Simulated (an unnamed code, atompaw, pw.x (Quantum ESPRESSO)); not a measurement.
**Equation-of-state test of one PAW (atompaw) potential (Mo)**

| Item | Value |
| --- | --- |
| Element | molybdenum (Mo) |
| Generator | atompaw 4.2.0.5 |
| Type | PAW |
| Functional | PBEsol |
| Relativity | scalar-relativistic |
| Frozen core | [Ar] 3d10 |
| Valence charge | 14 |
| Reference configuration | 4s2 4p6 4d5 5s1 5p0 |
| Partial waves | 4s (bound): rc 1.55 bohr; 5s (bound): rc 2.40 bohr; 4p (bound): rc 1.65 bohr; 5p (bound, empty): rc 2.40 bohr; 4d (bound): rc 2.40 bohr; 4d channel at 0.04 Ry: rc 2.40 bohr |
| Local potential | troulliermartins scheme with l = 3 at 0 Ry, radius 2.30 bohr |
| Core correction | smooth core density matched at 1.50 bohr |
| Augmentation charge | sinc compensation charge, radius 2.20 bohr; PAW radius 2.40 bohr; waves and projectors: custom rrkj gramschmidtortho |

Atomic tests: cutoffs needed: 30 Ry and 50 Ry (the cutoffs (Ry, on a coarse ladder) from which the occupation-weighted sum of valence levels, in a spherical-Bessel basis at the reference potential, stays within 10 and 1 mRy of its value at 400 Ry); ghost test: no extra level below or beside the all-electron valence levels (s, p, d, f tested) (spherical-Bessel basis up to 400 Ry, 20 bohr box); lowest eigenvalue of the overlap operator: 0.09 (p channel).

Crystal test: fcc Mo in pw.x 7.5, no spin, 14³ k-points, Fermi–Dirac smearing 0.01 Ry, cutoffs 60/600 Ry. The reference is all-electron LAPW (unnamed code) with the same functional, mesh and smearing; V0 and B0 come from Birch–Murnaghan fits to the pressures at five volumes. Errors are pseudo minus all-electron; Δ is the rms difference of the E(V) curves that follow from these fits, minima aligned, over ±6 % about the mean V0. Mesh and smearing are coarse, so the numbers serve the comparison and aren't converged zero-temperature values; the lattice is a test structure that the element need not adopt.

| V (Å³/atom) | P all-electron (GPa) | P pseudo (GPa) |
| --- | --- | --- |
| 14.770 | 14.63 | 15.17 |
| 15.158 | 6.95 | 7.43 |
| 15.547 | 0.18 | 0.58 |
| 15.936 | -5.80 | -5.46 |
| 16.324 | -11.08 | -10.79 |

All-electron: a0 = 3.963 Å (V0 = 15.56 Å³/atom), B0 = 253.7 GPa.

Pseudopotential: mean pressure error (GPa): +0.41; a0 (Å): 3.965; a0 error (%): +0.05; B0 error (%): +0.4; Δ (meV/atom): 1.4.

Question: At the middle volume, how do free energy and pressure move when the wave cutoff is lowered (ecutrho held at 600 Ry)?

Answer:

```csv
cutoff (Ry),shift of F (meV/atom),shift of P (GPa)
27,+199.3,-10.26
36,+51.2,-0.72
48,+10.8,-0.73
```

The run at the middle volume (104 k-points, 9 iterations) took about 32 s on one core of a shared host (AMD EPYC 7R43 64-Core Processor, 256 threads, 1004 GiB, load 132).
